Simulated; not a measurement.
# PbS: a single-point run

Wanted: a converged single-point run for PbS, and a check of what comes out. The structure is shown as the input types it. The cell is built on a prototype (h-MgO type) and needn't be the phase found in nature.

Computed with an electronic-structure code (density functional or hybrid calculation with the settings of its input, plane waves (as first typed), unless a step's input says otherwise).

5 further runs of the same task are left out: 1 for a known fault of the program, 4 that didn't finish.

**1. The structure to begin with**

It takes space group P6_3/mmc (No. 194, hexagonal). Conventional cell: a = 4.997 Å, b = 4.997 Å, c = 5.997 Å, α = 90.00°, β = 90.00°, γ = 120.00°. Pb (site symmetry -6m2) is surrounded by 5 S at 2.89 to 3.00 Å. S (site symmetry -6m2) is surrounded by 5 Pb at 2.89 to 3.00 Å.

As a file:

```cif
data_structure
_symmetry_space_group_name_H-M 'P 1'
_symmetry_Int_Tables_number 1
_cell_length_a 4.9971
_cell_length_b 4.9971
_cell_length_c 5.9971
_cell_angle_alpha 90.000
_cell_angle_beta 90.000
_cell_angle_gamma 120.000
_cell_volume 129.69
loop_
_atom_site_label
_atom_site_type_symbol
_atom_site_fract_x
_atom_site_fract_y
_atom_site_fract_z
_atom_site_occupancy
Pb1 Pb 0.33333 0.66667 0.25000 1
Pb2 Pb 0.66667 0.33333 0.75000 1
S1 S 0.66667 0.33333 0.25000 1
S2 S 0.33333 0.66667 0.75000 1
```

**2. Input and run**

Input file input.yaml:

```yaml
crystal:
  lattice:
    - [4.997087958, 0.0, 0.0]
    - [-2.498543979, 4.3276051166, 0.0]
    - [0.0, 0.0, 5.9970707097]
  atoms:
    - { symbol: Pb, position: [0.3333333333, 0.6666666667, 0.25] }
    - { symbol: Pb, position: [0.6666666667, 0.3333333333, 0.75] }
    - { symbol: S, position: [0.6666666667, 0.3333333333, 0.25] }
    - { symbol: S, position: [0.3333333333, 0.6666666667, 0.75] }
kpoints:
  mp_grid: { grid: [6, 6, 4] }
hamiltonian:
  xc: pbe
scf:
  occupations: { method: fixed }
  n_extra_bands: 5
  max_iter: 63
output:
  forces: true
  stress: true
  eigenvalues: true
basis:
  ecutwfc: 160
```

Run with:

```sh
> dft run input.yaml --threads 4 --pin off --max-ram 3686MiB --backend cpu --events-out ev --progress --plain --runs-dir out
```

What happens when this is run?

The run converged and reported no error, with warnings (cutoff below recommended). Its log warns: «basis.ecutwfc = 160 eV is below the records' recommended 420 eV ...»

In the input, basis.ecutwfc is 160. The basis cutoff is far too low: the plane waves can't represent the orbitals near the cores. The potentials' recommended cutoff is 420 eV.

To check: delete basis.ecutwfc (the default then holds).

Timing: of two timed runs behind this (inputs of 4 atoms), the shorter took 0.58 s of wall time and the longer 1.9 s, on 4 threads (processor not recorded). For example: PBE single point, 1.9 s. The program was a development build.
